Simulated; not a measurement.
The calculation used DFT PBE, scalar-relativistic, plane waves, PAW. All cells share a 420 eV cutoff and Γ-centred k meshes spaced about 0.3 Å⁻¹ or finer (0.25 for metals, 2π included). No spin polarisation in the final relaxations.

All energies are static (0 K, no zero-point motion). All come from trial cells, and lower structures may exist.

Task: Order these relaxed structures of Be2CdS3 by energy, lowest first, with the energy over the lowest of them.
A.

```
CELL_PARAMETERS angstrom
-1.80789 5.50375 2.64935
1.80789 -5.50375 2.64935
1.80789 5.50375 -2.64935
ATOMIC_POSITIONS crystal
Be 0.67372 0.00157 0.67215
Be 0.32942 0.00157 0.32785
Cd 0.00901 0.00901 0.00000
S 0.09134 0.28107 0.81027
S 0.47079 0.28107 0.18973
S 0.67571 0.17571 0.50000
```

B.

```
CELL_PARAMETERS angstrom
5.51951 -3.19167 0.00000
5.51951 3.19167 0.00000
0.00000 0.00000 5.97283
ATOMIC_POSITIONS crystal
Be 0.48551 0.16837 0.50451
Be 0.83163 0.51449 0.50451
Be 0.51449 0.83163 0.00451
Be 0.16837 0.48551 0.00451
Cd 0.17837 0.82163 0.49927
Cd 0.82163 0.17837 0.99927
S 0.54857 0.83652 0.36125
S 0.16348 0.45143 0.36125
S 0.78346 0.21654 0.42422
S 0.45143 0.16348 0.86125
S 0.83652 0.54857 0.86125
S 0.21654 0.78346 0.92422
```

C.

```
CELL_PARAMETERS angstrom
-1.80992 1.80992 8.13662
1.80992 -1.80992 8.13662
1.80992 1.80992 -8.13662
ATOMIC_POSITIONS crystal
Be 0.67762 0.67762 0.00000
Be 0.32238 0.32238 0.00000
Cd 0.00000 0.00000 0.00000
S 0.60763 0.10763 0.50000
S 0.89237 0.39237 0.50000
S 0.25000 0.75000 0.50000
```

Result: B (0 meV/atom), A (21 meV/atom), C (50 meV/atom). Forms: B Be and Cd ordered on wurtzite sites, Cmc2_1; A Be and Cd ordered on zinc blende sites, Imm2; C Be and Cd ordered on zinc blende sites, I-4m2. Counting S atoms around Be and Cd (those within 1.25 times the shortest such distance or 1.15 times the sum of covalent radii): B has Be 4, Cd 4; A has Be 4, Cd 4; C has Be 4, Cd 4.

With atoms moved at random, Cmc2_1 and Imm2 came back. Without a clear test, and held by symmetry: I-4m2.

Some structure types and database cells were kept out of the candidates from the start, so a known form may be missing.

Cost: 6 of the runs behind this (PBE cell relaxation; inputs of 6 to 12 atoms) needed 21 to 99 s of wall time each (median 56 s), on one thread of Arm Neoverse V1. Launch command: `dft run input.yaml --threads 1 --pin off --max-ram 2560MiB --backend cpu --events-out ev --progress --plain --runs-dir out`. The hosts were shared, so the times are rough. The program was a development build.
